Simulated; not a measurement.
From a trial cell to the properties of BiF3-type LaF3

Level of theory: DFT, PBEsol, scalar-relativistic, no spin polarisation; plane waves to 420 eV with PAW datasets, Γ-centred 10×10×10 mesh, 0.05 eV Gaussian smearing. The datasets are the program's generated set soft_2.

This is a trial structure; measured cells of the compound in the Crystallography Open Database are in space groups P-3c1, P63cm, P63/mmc.

The start:

```
CELL_PARAMETERS angstrom
0.00000 2.75733 2.75733
2.75733 0.00000 2.75733
2.75733 2.75733 0.00000
ATOMIC_POSITIONS crystal
La 0.00000 0.00000 0.00000
F 0.50000 0.50000 0.50000
F 0.25000 0.25000 0.25000
F 0.75000 0.75000 0.75000
```

The first steps of the search for zero pressure:

| run | level | k-mesh | kind | V (Å³/atom) | P (GPa) | gap on the mesh (eV) |
| --- | --- | --- | --- | --- | --- | --- |
| 1 | PBEsol | 10×10×10 | fixed cell | 10.48 | 26.5 | 5.96 |

**Question.** At which volume does PBEsol reach zero pressure?

**Answer.** 12.03 Å³/atom, about 14.8 % over the start.

The steps that followed:

| run | level | k-mesh | kind | V (Å³/atom) | P (GPa) | E − E(final) (meV/atom) | gap on the mesh (eV) |
| --- | --- | --- | --- | --- | --- | --- | --- |
| 2 | PBEsol | 10×10×10 | fixed cell | 11.74 | 3.6 | 3.2 | 5.37 |
| 3 | PBEsol | 10×10×10 | fixed cell | 12.03 | 0.0 | 0.0 | 5.24 |

The final structure (symmetry read at 0.01 Å). The structure is cubic, space group Fm-3m (No. 225). The conventional cell has a = 5.774 Å, b = 5.774 Å, c = 5.774 Å, α = 90.00°, β = 90.00°, γ = 90.00°. La (site symmetry m-3m) has 8 F at 2.50 Å as nearest neighbours. Around F (site symmetry m-3m) lie 8 F at 2.50 Å. F (site symmetry -43m) is surrounded by 4 La at 2.50 Å and 4 F at 2.50 Å. (Neighbours are counted to 15 % beyond the shortest distance.)

- At the final geometry the gap, band path included, is 5.24 eV.
- The equation of state gives B0 = 139 GPa and B0′ = 4.8.
- The elastic tensor is not positive definite, so the structure is mechanically unstable (smallest eigenvalue -18.2 GPa).
- Against the elements' standard states, run alike and uncorrected, the formation energy is -4.02 eV/atom.

**What lies behind the numbers.**

Formal charges La³⁺, F⁻ balance and leave closed shells on every ion, so a band insulator is expected, and the gap is 5.24 eV.

Within 0.6 eV of the edges the projected states are 96 % F 2p at the top of the valence band and 98 % La 4f at the bottom of the conduction band. The gap runs from the anion's p states to empty La levels; semilocal functionals put empty 4f levels too low, so in the real crystal the edge is more likely La 5d.

Semilocal functionals underestimate band gaps, commonly by a third or more. Scalar-relativistic only: spin–orbit splittings of the heavy atoms' levels are missing.

Wall time of the runs with 4 atoms in the input, where recorded: PBEsol single point (8 runs), 1.6 to 5.8 s each; PBEsol elastic-constant run, 42 s. They ran on 4 threads (processor not recorded). This isn't a like-for-like benchmark. The program was a development build.
